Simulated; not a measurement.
**From three elastic constants to directional properties of YAs**

The calculation used an electronic-structure code, DFT PBE0, scalar-relativistic, plane waves, PAW. Cutoff 420 eV, 6×6×6 k-points (Γ-centred), fixed occupations. No spin polarisation.

The cell is fixed (symmetry leaves no force on the atoms) and stands under -0.2 GPa:
```
Y As
1.0
     0.00000    3.23110    3.23110
     3.23110    0.00000    3.23110
     3.23110    3.23110    0.00000
Y As
1 1
Cartesian
  0.0000 0.0000 0.0000
  1.6156 1.6156 1.6156
```

The cell is the ideal cubic zincblende prototype; whether it is the stable structure of this composition wasn't checked.

With ions relaxed, on the cubic axes: C11 = 57.6, C12 = 49.1, C44 = 13.3 GPa. The density is 4.032 g/cm³.

Q: Is the crystal stable against strain, and how anisotropic is it?

A: Born's conditions hold: C11 + 2C12 = 155.9, C11 − C12 = 8.5 and C44 = 13.3 GPa are all positive. B = (C11 + 2C12)/3 = 52.0 GPa. The two shear moduli are C44 and C′ = (C11 − C12)/2 = 4.3 GPa, so Zener's ratio is A = C44/C′ = 3.12: the tetragonal shear C′ is the soft one, as in many fcc and bcc metals and zincblende crystals. The Cauchy pressure C12 − C44 is 35.9 GPa; it would vanish for pair forces between atoms on inversion centres at zero pressure, and a positive value is usual with metallic or many-body binding, and where atoms off inversion centres relax under shear, which lowers C44.

Q: Give the sound speeds along the three symmetry directions.

A: The Christoffel equation gives ρv² for each branch:
```csv
direction,branch,ρv²,GPa,v (m/s)
[100],L,C11,57.6,3781
[100],T (×2),C44,13.3,1815
[110],L,(C11 + C12 + 2C44)/2,66.7,4066
[110],"T, u ∥ [001]",C44,13.3,1815
[110],"T, u ∥ [1-10]",(C11 − C12)/2,4.3,1027
[111],L,(C11 + 2C12 + 4C44)/3,69.7,4157
[111],T (×2),(C11 − C12 + C44)/3,7.3,1342
```

In a piezoelectric crystal some branches stiffen further, which is left out.

Q: How does Young's modulus depend on direction?

A: Inverting gives S11 = 80.477, S12 = -37.032, S44 = 75.301 TPa⁻¹. Along a unit vector (l, m, n), 1/E = S11 − 2(S11 − S12 − S44/2)(l²m² + m²n² + n²l²), where the last bracket is 0, 1/4 and 1/3 for [100], [110] and [111]: E = 12, 25 and 37 GPa. With A > 1 the body diagonal is stiffest. For a film on (001), the biaxial modulus is C11 + C12 − 2C12²/C11 = 23 GPa and the normal strain is −2C12/C11 = -1.70 times the in-plane one.

Cost: 2 runs of about 2.7 core-hours in all, on Arm Neoverse N1 (shared hosts).